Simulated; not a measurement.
# LaAs: all-electron results

```
La As
1.0
     0.00000    3.40305    3.40305
     3.40305    0.00000    3.40305
     3.40305    3.40305    0.00000
La As
1 1
Cartesian
  0.0000 0.0000 0.0000
  1.7015 1.7015 1.7015
```

Atom numbers follow the list: La1, As2.

The structure comes from a relaxation in the same program, started in the zincblende type, and has space group F-43m. Whether it is a known phase or the ground state wasn't checked.

No spin–orbit coupling, which matters for the heavy atoms here.

Levels of theory: DFT, PBE, all-electron LAPW, scalar-relativistic; DFT, PBE, PAW with the program's default frozen-core files, scalar-relativistic.

For LAPW: a Γ-centred 10×10×10 k mesh, Fermi–Dirac smearing of 0.03 eV, basis error target 0.5 meV/atom, no spin polarisation. PAW takes a cutoff of 420 eV at this cell. The runs share mesh, smearing and spin set-up. Values come from LAPW unless marked.

```json
{
  "Band gap": "1.45 eV, direct at W (-0.5, -0.25, 0.25)",
  "Löwdin charges (with 0.02 e of the cell spilling out of the atomic basis, so their sizes and signs hang on that basis)": "La1 0.59, As2 -0.57 e",
  "Bader charges (from the PAW run)": "La1 +1.58, As2 -1.58 e",
  "Volume per atom": "39.41 Å³",
  "Pressure at this cell": "0.05 GPa"
}
```

Run times: of two timed runs behind this (inputs of 2 atoms), the shorter needed 28 s of wall time and the longer 45 s, on one thread of Arm Neoverse V2. Launch command: `dft run input.yaml --threads 1 --pin off --max-ram 2048MiB --backend cpu --events-out ev --progress --plain --runs-dir out`. The hosts were shared, and the program was a development build.
